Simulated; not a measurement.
## Notes on LaH$_{2}$

```
La H
1.0
     0.00000    2.68471    2.68471
     2.68471    0.00000    2.68471
     2.68471    2.68471    0.00000
La H
1 2
Direct
  0.00000 0.00000 0.00000
  0.25000 0.25000 0.25000
  0.75000 0.75000 0.75000
```

Method: r2SCAN, no spin polarisation; PAW, plane waves to 500 eV, 11×11×11 Γ-centred mesh, gaussian occupations (width 0.1942 eV), atoms fixed.

Question: Describe some of the short contacts.

Answer: La–H at 2.33 Å: least valence density 0.27 e/Å³ and ELF 0.23 there. H–H at 2.68 Å: least valence density 0.09 e/Å³ and ELF 0.06 there. Both are smooth PAW fields, read partly inside the augmentation spheres.

Question: Is the cell too large or too small?

Answer: The pressure is 13.8 GPa (compression positive), so with the atoms held at these fractions the cell would first expand.

Question: What happens at the Fermi level?

Answer: It is a metal, with about 0.82 states/eV a cell as the mean within 0.25 eV of the Fermi level, mostly La d (82 %).

Question: Are the atoms at rest?

Answer: The forces vanish by the symmetry of the sites.

Question: What is the formation energy?

Answer: -0.65 eV an atom against the elements' usual phases (free molecules for gases, crystals otherwise, with no correction for O₂ or N₂), so it is bound against them; other compounds may still compete. Relaxing would lower it.

Origin: a known structure type with other elements, at an estimated volume, so it need not be a known compound. Caveats: wide smearing; f levels without a U or exact exchange are poorly placed.

Time and hardware: the run behind this (3 atoms in its input) needed 11 s on one thread (processor not recorded). The program was a development build.
